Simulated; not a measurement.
The calculation used an electronic-structure code, DFT PBE, scalar-relativistic, plane waves, PAW. All cells share a 420 eV cutoff and Γ-centred k meshes spaced about 0.3 Å⁻¹ or finer (0.25 for metals, 2π included). No spin polarisation.

A search over trial structures of Li2Y2Sn gave this relaxed cell.

```
Li Y Sn
1.0
     7.04155    0.00000    0.00000
     0.00000    7.04155    0.00000
     0.00000    0.00000    4.72415
Li Y Sn
4 4 2
Direct
  0.12831 0.62831 0.00000
  0.87169 0.37169 0.00000
  0.62831 0.87169 0.00000
  0.37169 0.12831 0.00000
  0.68384 0.18384 0.50000
  0.31616 0.81616 0.50000
  0.18384 0.31616 0.50000
  0.81616 0.68384 0.50000
  0.00000 0.00000 0.00000
  0.50000 0.50000 0.00000
```

**Question.** Is this structure dynamically stable?

**Answer.** As far as tested, yes. The phonons on a 1×1×2 q mesh of the computed 10-atom cell show no imaginary mode. (Phonon run: 6×6×8 k mesh, Gaussian smearing of 0.10 eV.) After random moves of the atoms it relaxes back. The optical modes at Γ run from 52 to 413 cm⁻¹. Li has 1 Li at 2.56 Å, 2 Sn at 2.77 Å, 2 Y at 3.01 Å and 4 Y at 3.25 Å; Y is surrounded by 2 Li at 3.01 Å, 4 Li at 3.25 Å, 4 Sn at 3.49 Å and 5 Y at 3.64–3.66 Å; Sn has 4 Li at 2.77 Å and 8 Y at 3.49 Å.

Phonons of metals hang on the k mesh and the smearing.

Wall time of the runs, where recorded: PBE cell relaxation (10 atoms), 86 s on one thread; PBE phonon run, 5 min on 3 threads. They ran on Intel Xeon 6975P-C (Granite Rapids). Each time covers all that its run computed. The hosts were shared, so the times are rough. The program was a development build.
